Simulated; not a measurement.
Settings compared: ThSi2Pt2

Launch command:

```bash
dft run input.yaml --threads 1 --pin off --max-ram 2560MiB --backend cpu --events-out ev --progress --plain --runs-dir out
```

The input file (plane waves):

```yaml
crystal:
  lattice:
    - [0.0, 4.263051, 0.0]
    - [4.263051, 0.0, 0.0]
    - [2.131526, 2.131526, -5.17303]
  atoms:
    - { symbol: Si, position: [0.37, 0.37, 0.26] }
    - { symbol: Si, position: [0.63, 0.63, 0.74] }
    - { symbol: Th, position: [0.0, 0.0, 0.0] }
    - { symbol: Pt, position: [0.75, 0.25, 0.5] }
    - { symbol: Pt, position: [0.25, 0.75, 0.5] }
  symmetry: { tolerance: 0.0003 }
kpoints:
  mp_grid: { grid: [5, 5, 5], shift: [0, 0, 0] }
magnetization:
  spin_polarized: false
scf:
  occupations: { method: fermi_dirac }
hamiltonian:
  pseudopotentials: { kind: paw }
  xc: r2scan
basis:
  ecutwfc: 500
output:
  forces: true
  stress: true
  eigenvalues: true
```

Origin of the cell: a known structure type with other elements, at an estimated volume, so it need not be a known compound.

The smearing width isn't typed, so it takes its default of 0.1 eV.

Output of this run (shortened):

```
SCF iter   1: F=—  HF=-39601.440766 eV  Δρ=1.68e-2  dr2=6.30e-1  dr2_τ=8.15e-2
SCF iter   2: F=—  HF=-39601.415008 eV  Δρ=4.90e-3  dr2=4.58e-2  dr2_τ=1.72e-2
SCF iter   3: F=—  HF=-39601.417555 eV  Δρ=2.77e-3  dr2=1.02e-2  dr2_τ=1.86e-4
SCF iter   4: F=—  HF=-39601.417866 eV  Δρ=5.70e-4  dr2=3.18e-4  dr2_τ=1.54e-5
SCF iter   5: F=—  HF=-39601.417990 eV  Δρ=1.33e-4  dr2=2.95e-5  dr2_τ=1.91e-6
SCF iter   6: F=—  HF=-39601.417999 eV  Δρ=3.60e-5  dr2=1.52e-6  dr2_τ=7.70e-8
SCF iter   7: F=—  HF=-39601.418000 eV  Δρ=9.51e-6  dr2=1.33e-7  dr2_τ=2.23e-9
SCF iter   8: F=-39601.418000 eV  HF=-39601.418000 eV  Δρ=2.97e-6  dr2=1.33e-8  dr2_τ=2.51e-10
SCF 1 converged in 8 iterations: F = -39601.418000 eV  dr2 = 1.33e-8
SCF converged after 8 iterations
Free energy (F): -39601.418000 eV
Harris-Foulkes:  -39601.418000 eV  (|F-HF|=6.53e-9)
Internal energy: -39601.317475 eV  (E = F + TS)
E sigma→0 (E₀):  -39601.367737 eV
Entropy (-TS):   -0.100525 eV (-20.105 meV/atom)
Fermi energy:    16.221194 eV
--- Per-component energies (eV) ---
  E_band       = -491.869491
  E_kinetic    = 1584.698254
  E_local      = -5377.252650  (includes V_loc(G=0)·N_el)
  E_nonlocal   = 603.336943
  E_hartree    = 2128.991889
  E_xc         = -979.330618
  E_vxc        = -976.371590  (∫ρ·V_xc dr)
  E_paw        = -32072.762163  (= ΣΔE_a)
  E_vpaw       = -642.423331  (= ΣTr[D̂ρ^β])
  E_aug_tail   = 0.000307  (compensation charges beyond the density's cutoff)
  E_vtau       = 58.164148  (kinetic-family band-sum trace: ∫τ·v_τ [+ j·A + Jᵃ·Aᵃ] dr)
  E_ewald      = -5488.531381
  E_core_change = -0.468056  (= ΣΔE_core)
  E_smearing   = -0.100525  (= −TS)
  Σ components = -39601.418000   (vs F -39601.418000, Δ=0.00e0)
--- Forces (eV/Å), atoms counted from 1 ---
  atom   1  Si    -0.000000    -0.000000     0.969032
  atom   2  Si     0.000000     0.000000    -0.969032
  atom   3  Th     0.000000     0.000000     0.000000
  atom   4  Pt     0.000000    -0.000000    -0.000000
  atom   5  Pt    -0.000000     0.000000     0.000000
  max |Σ_I F_I| component: 0.0 eV/Å
--- Stress (GPa, compression-positive) ---
       -2.707869      -0.000000       0.000000
       -0.000000      -2.707869       0.000000
        0.000000       0.000000      -8.970923
  P = ⅓ Tr σ = -4.7956 GPa (-47.956 kbar)
```

The same input was run again with these changes:

1. `scf.occupations.width` default → 0.01
2. `basis.ecutwfc` 500 → "700 eV"
3. `scf.eigensolver.kind` default → davidson; `basis.precision` default → f64; `basis.xc_grid` default → 4
4. `magnetization.spin_polarized` misspelt as Spin_polarized; `scf.max_iter` default → 60; typed moments: none

```
 run            end  SCF iterations  P (GPa)  max force component (eV/Å)  gap on mesh (eV)  moment (μB)  ΔE(σ→0) (meV/atom)
base      converged               8    -4.80                       0.969              none            –                   0
   1      converged               8    -4.72                       0.967              none            –                1.82
   2      converged               8    -4.80                       0.969              none            –               -1.14
   3      converged               8    -4.80                       0.969              none            –                0.00
   4  input refused               0        –                           –                 –            –                   –
```

Energies are compared only where functional, datasets, charge and starting cell are the same.

Caveats of the base run: no moments, though an odd count or open d shells may carry them; no spin-orbit coupling, though heavy elements are present; the k mesh is coarse if the cell is a metal.

The base run took 11 s of wall time on 1 CPU thread(s) of a shared host, from the program's own first density.
